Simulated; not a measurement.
Structure: LuAlN2 as one 4-atom ordering (R-3m) on the rocksalt lattice, at its r2SCAN minimum. The symmetry is R-3m (No. 166, trigonal); a = 3.140 Å, c = 15.186 Å in the conventional setting, 10.81 Å³ an atom. Around Al lie 6 N at 2.13 Å; around Lu lie 6 N at 2.30 Å; around N lie 3 Al at 2.13 Å and 3 Lu at 2.30 Å.

4 runs of a PAW code on this cell differ in the functional (and in the settings that go with it). Levels are in eV from each run's valence top; v1 is the last filled band, c1 the first empty one.

Run A, mean stress +4.2 GPa (compression positive):
```tsv
point	v4	v3	v2	v1	c1	c2
Γ	-2.56	-0.50	-0.50	0.00	2.87	4.33
T	-2.17	-2.17	-1.00	-1.00	3.10	4.69
H₂	-3.33	-3.28	-1.82	-1.45	3.79	4.70
L	-3.37	-3.33	-1.44	-0.98	2.24	5.84
```

Run B, mean stress +0.6 GPa (compression positive):
```tsv
point	v4	v3	v2	v1	c1	c2
Γ	-2.68	-0.52	-0.52	0.00	4.92	6.49
T	-2.24	-2.24	-1.11	-1.11	5.15	6.91
H₂	-4.68	-4.41	-1.97	-1.54	5.87	6.83
L	-4.58	-3.67	-1.57	-1.07	4.22	7.99
```

Run C, mean stress 0.0 GPa (compression positive):
```tsv
point	v4	v3	v2	v1	c1	c2
Γ	-2.64	-0.49	-0.49	0.00	3.45	4.76
T	-2.22	-2.22	-1.03	-1.03	3.59	5.13
H₂	-3.29	-3.24	-1.87	-1.51	4.30	5.20
L	-3.32	-3.29	-1.48	-1.02	2.65	6.57
```

Run D, mean stress +0.5 GPa (compression positive):
```tsv
point	v4	v3	v2	v1	c1	c2
Γ	-2.64	-0.51	-0.51	0.00	4.22	5.76
T	-2.20	-2.20	-1.10	-1.10	4.43	6.18
H₂	-4.62	-4.35	-1.94	-1.51	5.14	6.10
L	-4.52	-3.63	-1.54	-1.06	3.50	7.26
```

Task: Match the runs to PBE, r2SCAN, HSE06, PBE0.

Result: A is PBE, B is PBE0, C is r2SCAN, D is HSE06. In order of the gap: PBE 0.62, r2SCAN 1.04, HSE06 1.75, PBE0 2.44 eV. The stress vanishes for r2SCAN, which relaxed the cell.

Values at 0 K without nuclear motion; spin polarisation is off, and the phase may be a hypothetical one.

The runs are scalar-relativistic, without spin-orbit coupling.

The program warns that its thresholds are loose for a hybrid's stress.

Wall time of the runs with 4 atoms in the input: PBE band structure, 5.1 s; r2SCAN single point, 10 s; PBE relaxation, 23 s; r2SCAN relaxation, 25 s; HSE06 single point, 2.1 min; PBE0 single point, 2.2 min. They ran on 2 threads (processor not recorded). Each time covers all that its run computed. The program was a development build.
